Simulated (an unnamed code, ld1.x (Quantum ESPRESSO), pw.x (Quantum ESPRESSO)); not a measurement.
## pw.x on bcc Zr: one setting changed

Potential: PAW, ld1.x (Quantum ESPRESSO) 7.5, PBE; core [Ar] 3d10, reference 4s2 4p6 4d2 5s1.75 5p0.25; waves: 4s (bound): rcut 1.60, rcutus 1.80 bohr; 5s (bound): rcut 1.60, rcutus 1.80 bohr; 4p (bound): rcut 1.95, rcutus 2.25 bohr; 5p (bound): rcut 1.95, rcutus 2.25 bohr; 4d (bound): rcut 2.20, rcutus 2.92 bohr; 4d channel at 0.4 Ry: rcut 2.20, rcutus 2.92 bohr; local part: all-electron potential smoothed inside 1.90 bohr (lloc = -2); core correction: Bessel-smoothed model core inside 0.95 bohr; augmentation: BESSEL, radius 1.20 bohr.

The reference run (k-mesh 13³, cutoffs 40/320 Ry, Fermi–Dirac 0.01 Ry, mixing_beta 0.4, conv_thr 1e-9, no spin) gives -0.92 GPa at 23.074 Å³/atom, where all-electron LAPW gives -0.34 GPa. This run, with its own iteration cap, changes tot_charge to 3, a wrong or extreme entry chosen on purpose.

```
&control
  calculation='scf', prefix='x', pseudo_dir='./', outdir='./tmp', tstress=.true., disk_io='none'
/
&system
  ibrav=0, nat=1, ntyp=1, ecutwfc=40, ecutrho=320, nbnd=14,
  occupations='smearing', smearing='fd', degauss=0.01, tot_charge=3
/
&electrons
  conv_thr=1e-09, mixing_beta=0.4, electron_maxstep=70
/
ATOMIC_SPECIES
Zr 1.0 Zr.UPF
CELL_PARAMETERS angstrom
  -1.79344322 1.79344322 1.79344322
  1.79344322 -1.79344322 1.79344322
  1.79344322 1.79344322 -1.79344322
ATOMIC_POSITIONS crystal
Zr 0.0000 0.0000 0.0000
K_POINTS automatic
13 13 13 0 0 0
```

```bash
pw.x < Zr.scf.in > Zr.scf.out
```

Task: How does the run end?

Result: It converges in 39 iterations; the free energy moves by -40.79 eV/atom and the pressure by -313.87 GPa. The cell is charged against a uniform background, so energy and pressure depend on the zero of the potential and are not those of the crystal.

```
Message from routine setup:
     using ibrav=0 with symmetry is DISCOURAGED, use correct ibrav instead
     lattice parameter (alat)  =       5.8701  a.u.
     unit-cell volume          =     155.7111 (a.u.)^3
     number of electrons       =         9.00
     number of Kohn-Sham states=           14
     kinetic-energy cutoff     =      40.0000  Ry
     charge density cutoff     =     320.0000  Ry
     scf convergence threshold =      1.0E-09
     Exchange-correlation= SLA  PW   PBX  PBC
     number of k points=    84  Fermi-Dirac smearing, width (Ry)=  0.0100
     iteration #  1     ecut=    40.00 Ry     beta= 0.40
     total energy              =    -310.15925338 Ry
     estimated scf accuracy    <       1.36198479 Ry
     iteration #  2     ecut=    40.00 Ry     beta= 0.40
     total energy              =    -309.93814252 Ry
     estimated scf accuracy    <       0.33458160 Ry
     iteration #  3     ecut=    40.00 Ry     beta= 0.40
     total energy              =    -310.10035191 Ry
     estimated scf accuracy    <       0.13437031 Ry
     iteration #  4     ecut=    40.00 Ry     beta= 0.40
     total energy              =    -310.14678224 Ry
     estimated scf accuracy    <       0.16413001 Ry
     iteration #  5     ecut=    40.00 Ry     beta= 0.40
     total energy              =    -310.19357071 Ry
     estimated scf accuracy    <       0.09939416 Ry
     iteration #  6     ecut=    40.00 Ry     beta= 0.40
     total energy              =    -310.20798470 Ry
     estimated scf accuracy    <       0.16637706 Ry
     [... 27 iterations left out ...]
     iteration # 34     ecut=    40.00 Ry     beta= 0.40
     total energy              =    -310.21050763 Ry
     estimated scf accuracy    <       0.00003311 Ry
     iteration # 35     ecut=    40.00 Ry     beta= 0.40
     total energy              =    -310.21054408 Ry
     estimated scf accuracy    <       0.00000029 Ry
     iteration # 36     ecut=    40.00 Ry     beta= 0.40
     total energy              =    -310.21054550 Ry
     estimated scf accuracy    <       0.00000006 Ry
     iteration # 37     ecut=    40.00 Ry     beta= 0.40
     total energy              =    -310.21054627 Ry
     estimated scf accuracy    <       0.00000003 Ry
     iteration # 38     ecut=    40.00 Ry     beta= 0.40
     total energy              =    -310.21054630 Ry
     estimated scf accuracy    <       0.00000008 Ry
     iteration # 39     ecut=    40.00 Ry     beta= 0.40
     the Fermi energy is    14.0422 ev
!    total energy              =    -310.21054638 Ry
     estimated scf accuracy    <          9.9E-10 Ry
     smearing contrib. (-TS)   =      -0.00557452 Ry
     The total energy is F=E-TS. E is the sum of the following terms:
     one-electron contribution =     -20.26881464 Ry
     hartree contribution      =      13.95065898 Ry
     xc contribution           =     -33.62596702 Ry
     ewald contribution        =     -77.31360309 Ry
     one-center paw contrib.   =    -192.94724609 Ry
     convergence has been achieved in  39 iterations
          total   stress  (Ry/bohr**3)                   (kbar)     P=    -3147.86
     Message from routine punch:
     Nothing written, as per user request (disk_io='none')
```

The run took about 49 s on one core of a shared host (Neoverse-V2, 96 threads, 742 GiB, load 40).
